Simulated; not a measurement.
Method: DFT PBE, scalar-relativistic, plane waves, PAW. Settings: cutoff 420 eV, Γ-centred meshes spaced at most about 0.3 Å⁻¹, and about 0.25 Å⁻¹ or finer for metals (2π included), Gaussian smearing. No spin polarisation.

These are static total energies at zero pressure.

Problem. Which of these relaxed structures of Mg₄Se is the lowest in energy?
A. Space group P-3m1 (No. 164), trigonal, a = 3.636 Å, c = 21.220 Å. Around Mg on a site of symmetry -3m lie 6 Se at 2.68 Å; around Mg on a site of symmetry 3m lie 3 Se at 2.67 Å and 3 Mg at 3.23 Å; around Mg on a second site of symmetry 3m lie 6 Mg at 3.20–3.21 Å and 6 Mg at 3.64 Å; Se has 6 Mg at 2.67–2.68 Å; 2 more sites not described.
B. Space group F-43m (No. 216), cubic, a = 10.285 Å. Around Mg lie 1 Se at 2.61 Å and 3 Mg at 3.02 Å; around Se lie 4 Mg at 2.61 Å.
C. Space group I4/mmm (No. 139), tetragonal, a = 3.849 Å, c = 16.278 Å. Around Mg on a site of symmetry 4mm lie 1 Mg at 2.97 Å, 4 Se at 3.10 Å, 4 Mg at 3.22 Å and 4 Mg at 3.85 Å; Mg on a site of symmetry -4m2 has 4 Mg at 2.72 Å and 4 Mg at 3.22 Å; Se is surrounded by 8 Mg at 3.10 Å.
D. Space group Im-3m (No. 229), cubic, a = 6.417 Å. Mg is surrounded by 2 Se at 2.78 Å and 6 Mg at 3.21 Å; Se has 8 Mg at 2.78 Å.
E. Space group P6/mmm (No. 191), hexagonal, a = 5.184 Å, c = 7.597 Å. Mg on a site of symmetry -6m2 is surrounded by 3 Mg at 2.99 Å and 6 Mg at 3.31 Å; around Mg on a site of symmetry 6mm lie 1 Se at 2.38 Å, 1 Mg at 2.83 Å and 6 Mg at 3.31 Å; Se has 2 Mg at 2.38 Å.

Solution. A. The next of these, C, lies 299 meV/atom higher. Counting Mg atoms around Se (those within 1.25 times the shortest such distance or 1.15 times the sum of covalent radii; the shortest distance is added where it is long for a bond): A has Se 6; C has Se 8 from 3.1 Å; D has Se 8; E has Se 2; B has Se 4. All come from invented guesses.

The k mesh leaves some 4 meV/atom of noise in the energy of each metallic cell. Cells relaxed within their symmetry can be saddle points. Some candidate types were left out of the draw beforehand, so a known form may be missing.
